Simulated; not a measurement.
Theory: DFT PBE, scalar-relativistic, plane waves, PAW. Settings: cutoff 420 eV, Γ-centred meshes spaced at most about 0.3 Å⁻¹, and about 0.25 Å⁻¹ or finer for metals (2π included), Gaussian smearing. No spin polarisation.

Formation energies are uncorrected and refer to the elements' standard structures at the same level (F₂ as a molecule).

These are static total energies at zero pressure. Only the structures computed here compete, so a lower one can exist. An odd number of electrons in the primitive cell allows no gap without spin; a larger cell or a magnetic state could open one. The cell is a metal run without spin; a magnetic state may lie lower.

A search for Y4F3 gave 5 distinct relaxed structures. Coordination counts F atoms around Y (those within 1.25 times the shortest such distance or 1.15 times the sum of covalent radii; a plus sign parts nearer from farther groups; a slash parts the counts of unlike sites). Cells relaxed within their symmetry can be saddle points.

**Question.** Which structure of Y4F3 came out lowest?

**Answer.** The one with space group P-42m (No. 111), reached from: Ti4H3 type (P-42m). It has a = 5.409 Å, c = 5.333 Å, 22.3 Å³/atom, no gap on the mesh. Y is surrounded by 3 F at 2.31–2.37 Å; around F on its first site lie 4 Y at 2.37 Å and 2 F at 2.67 Å; around F on its second site lie 4 Y at 2.35 Å and 2 F at 2.67 Å; F on its third site is surrounded by 4 Y at 2.31 Å. Its energy over the elements is −2.18 eV/atom. It lies below the elements, which doesn't yet make it stable against other compounds or structures. An observed structure of this formula, if there is one, may be missing.

```
Y F
1.0
     5.40920    0.00000    0.00000
     0.00000    5.40920    0.00000
     0.00000    0.00000    5.33277
Y F
4 3
Direct
  0.25430 0.25430 0.25269
  0.74570 0.74570 0.25269
  0.74570 0.25430 0.74731
  0.25430 0.74570 0.74731
  0.00000 0.00000 0.00000
  0.00000 0.00000 0.50000
  0.50000 0.50000 0.00000
```

**Question.** How much higher is the I-43d structure with 22.4 Å³/atom and coordination Y 3 (reached from: a cell proposed by chemical analogy)?

**Answer.** 89 meV/atom. It has no gap on its mesh.

**Question.** How much higher is the Cmmm structure with 21.2 Å³/atom and coordination Y 3/2+2 (reached from: random cell)?

**Answer.** 134 meV/atom. It has no gap on its mesh.

Some types were kept out of the candidates beforehand, so the set may lack a known form.
